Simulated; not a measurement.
F started on an O site in monoclinic HfO2, 96 atoms, charge +1

Method: DFT, PBEsol, PAW, plane waves.

Command:

```sh
dft run in.yaml --threads 8 --pin off --max-ram 118750MiB --runs-dir r --events-out ev --progress --plain --backend cuda --devices 0, --max-vram 170GiB
```

The input less its lattice and atoms:

```yaml
crystal:
  symmetry: { detect: false }
kpoints:
  mp_grid: { grid: [1, 1, 1], shift: [0.25, 0.25, 0.25] }
hamiltonian:
  xc: pbesol
total_charge: 1
scf:
  occupations: { method: fermi_dirac, width: 0.01 }
relax:
  f_tol: 0.03
  max_steps: 80
  escape_saddle: false
  adjacent_minimum: "off"
output:
  forces: true
  eigenvalues: true
  populations: true
  charged_corrections: { epsilon: 18 }
```

Start:

```
Hf O F
1.0
    10.19203    0.00000   -0.02812
     0.00000   10.35305    0.00000
    -1.73065    0.00000   10.39827
Hf O F
32 63 1
Direct
  0.13618 0.01915 0.10560
  0.13778 0.02487 0.60509
  0.14010 0.52088 0.10615
  0.13828 0.52304 0.60316
  0.63883 0.02416 0.10499
  0.64108 0.02075 0.60502
  0.64008 0.52516 0.10038
  0.64048 0.52312 0.60549
  0.36216 0.27285 0.14943
  0.36358 0.26918 0.64565
  0.36224 0.77221 0.14914
  0.36244 0.77303 0.64619
  0.85797 0.27113 0.14314
  0.86031 0.27406 0.64640
  0.86188 0.77029 0.14674
  0.86259 0.76895 0.64553
  0.36267 0.47891 0.39446
  0.36220 0.47601 0.89983
  0.36210 0.97571 0.39780
  0.35783 0.97915 0.89512
  0.86173 0.48177 0.39677
  0.86354 0.47959 0.89774
  0.86461 0.97621 0.39744
  0.85993 0.98098 0.89706
  0.13821 0.22612 0.35415
  0.13609 0.22440 0.85426
  0.14091 0.73036 0.35418
  0.13585 0.73069 0.85265
  0.63910 0.22805 0.35537
  0.63786 0.22698 0.85257
  0.63791 0.73254 0.35528
  0.64027 0.72723 0.85293
  0.03416 0.16926 0.16959
  0.03673 0.16800 0.67048
  0.03425 0.66675 0.16698
  0.03972 0.66994 0.66900
  0.53953 0.16747 0.17394
  0.53304 0.16775 0.67215
  0.53615 0.67054 0.17136
  0.53282 0.66954 0.67233
  0.46587 0.41585 0.07824
  0.46638 0.42076 0.57764
  0.46563 0.91961 0.07963
  0.46103 0.91683 0.57755
  0.96300 0.42141 0.07630
  0.96527 0.42184 0.58076
  0.96537 0.91877 0.07688
  0.96261 0.91912 0.57816
  0.46543 0.32941 0.32998
  0.46279 0.33023 0.82901
  0.46294 0.82964 0.32826
  0.46383 0.83040 0.83025
  0.96606 0.33276 0.33113
  0.96439 0.33457 0.82747
  0.96517 0.83348 0.33006
  0.96772 0.83203 0.82854
  0.03791 0.07652 0.42121
  0.03709 0.08121 0.91785
  0.03938 0.58236 0.42027
  0.03779 0.58420 0.92165
  0.53624 0.07955 0.41939
  0.53376 0.08157 0.92136
  0.53903 0.58255 0.42404
  0.53647 0.57915 0.91902
  0.22148 0.37898 0.23949
  0.22345 0.37835 0.73903
  0.22603 0.87723 0.23923
  0.22392 0.87872 0.73997
  0.72432 0.37967 0.23934
  0.72135 0.38069 0.74050
  0.72357 0.87988 0.23925
  0.72583 0.88061 0.74209
  0.27360 0.12872 0.00634
  0.27692 0.12744 0.50952
  0.27504 0.62582 0.00780
  0.77476 0.13119 0.00767
  0.77626 0.12640 0.50982
  0.77386 0.62735 0.00903
  0.77798 0.63210 0.51142
  0.27702 0.11951 0.26127
  0.27735 0.11837 0.75903
  0.27805 0.62118 0.26117
  0.27896 0.61962 0.76092
  0.77531 0.12017 0.25965
  0.77393 0.11681 0.76301
  0.77430 0.61965 0.25843
  0.77885 0.61939 0.75940
  0.22479 0.37040 0.48694
  0.22447 0.36843 0.98568
  0.22290 0.87259 0.48752
  0.22155 0.86941 0.98756
  0.72105 0.36890 0.48629
  0.72515 0.36983 0.99088
  0.72415 0.86835 0.49018
  0.72366 0.87148 0.99052
  0.27340 0.63132 0.51148
```

Steps:

```tsv
step	energy less the first (eV)	largest force component (eV/Å)
start	0.000	2.874
1	-1.302	0.943
2	-1.692	0.340
3	-1.729	0.160
4	-1.733	0.047
5	-1.734	0.005
```

End:

```xyz
96
Lattice="10.1920 0.0000 -0.0281 0.0000 10.3531 0.0000 -1.7307 0.0000 10.3983" Properties=species:S:1:pos:R:3 pbc="T T T"
Hf    1.2214    0.2197    1.0777
Hf    0.3596    0.2239    6.2762
Hf    1.2364    5.3892    1.0781
Hf    0.2964    5.3504    6.3160
Hf    6.3274    0.2222    1.0575
Hf    5.4693    0.2281    6.2640
Hf    6.3260    5.3928    1.0596
Hf    5.4680    5.3976    6.2572
Hf    3.4371    2.7898    1.4798
Hf    2.5690    2.8083    6.7046
Hf    3.4365    7.9845    1.5144
Hf    2.6059    8.0530    6.7924
Hf    8.5304    2.8120    1.4865
Hf    7.6418    2.7933    6.6986
Hf    8.5006    7.9919    1.4647
Hf    7.6601    7.9908    6.6911
Hf    3.0596    4.8782    4.0564
Hf    2.1324    4.9605    9.3028
Hf    3.0007   10.1285    4.1098
Hf    2.1167   10.1520    9.3250
Hf    8.1030    4.9647    4.0825
Hf    7.2335    4.9500    9.2874
Hf    8.0865   10.1369    4.0906
Hf    7.2293   10.1346    9.2891
Hf    0.8011    2.3641    3.6732
Hf   -0.0724    2.3640    8.8736
Hf    0.7473    7.5870    3.6067
Hf   -0.0717    7.5440    8.8845
Hf    5.9225    2.3501    3.6565
Hf    5.0236    2.3707    8.8634
Hf    5.8981    7.5457    3.6623
Hf    5.0493    7.5326    8.8664
O     0.0703    1.7520    1.7731
O    -0.8021    1.7448    6.9598
O     0.0609    6.9357    1.7408
O    -0.8006    6.9219    6.9744
O     5.1757    1.7416    1.7527
O     4.3014    1.7525    6.9529
O     5.1646    6.9155    1.7636
O     4.2857    6.9154    6.9620
O     4.5963    4.3290    0.8069
O     3.7395    4.3268    5.9852
O     4.5922    9.5072    0.8182
O     3.7273    9.5396    6.0283
O     9.6937    4.3386    0.8009
O     8.8033    4.3456    6.0237
O     9.6797    9.5171    0.8002
O     8.8313    9.5035    5.9891
O     4.1907    3.4098    3.3856
O     3.2980    3.4453    8.5996
O     4.1593    8.6030    3.4220
O     3.3177    8.6371    8.6220
O     9.2682    3.4409    3.4088
O     8.3880    3.4229    8.5947
O     9.2418    8.6133    3.3708
O     8.3910    8.6042    8.6001
O    -0.3528    0.8229    4.3598
O    -1.2291    0.8368    9.5669
O    -0.2887    6.0210    4.4053
O    -1.2187    6.0044    9.5627
O     4.7359    0.8392    4.3510
O     3.8561    0.8528    9.5589
O     4.7307    6.0173    4.3531
O     3.8582    6.0322    9.5592
O     1.8844    3.9015    2.4714
O     0.9882    3.9143    7.6872
O     1.8569    9.1022    2.4917
O     0.9994    9.1188    7.7115
O     6.9706    3.9282    2.4763
O     6.0902    3.9257    7.6678
O     6.9505    9.1014    2.4712
O     6.0935    9.1026    7.6714
O     2.7952    1.3300    0.0904
O     1.9279    1.3340    5.2921
O     2.8012    6.5102    0.1057
O     7.8958    1.3385    0.0765
O     7.0375    1.3313    5.2749
O     7.8950    6.5097    0.0718
O     7.0385    6.5121    5.2743
O     2.3729    1.2441    2.6932
O     1.4998    1.2597    7.8923
O     2.3445    6.4175    2.7435
O     1.5005    6.4309    7.8683
O     7.4756    1.2516    2.6780
O     6.5970    1.2557    7.8760
O     7.4785    6.4303    2.6796
O     6.5979    6.4271    7.8752
O     1.4472    3.8735    5.0809
O     0.5670    3.8361   10.2800
O     1.4511    8.9358    5.1080
O     0.5608    9.0118   10.3000
O     6.5457    3.8404    5.0637
O     5.6632    3.8424   10.2713
O     6.5255    9.0173    5.0750
O     5.6568    9.0139   10.2675
F     2.0288    6.4849    5.3396
```

The calculation finished and met its thresholds.

Time: 7.5 s of wall time on one NVIDIA GB200 with 8 processor threads, on a host shared with other runs; peak host memory 2 GiB.

(1) How much energy did the relaxation gain, and which atom moved most?

The one k point has no symmetry partners, which can distort the end along one axis.

Results:

(1) 1.73 eV in 5 steps, from a start with small random displacements; atom 96 (F) moved 0.14 Å, the median atom 0.04 Å (drift of the whole cell removed).
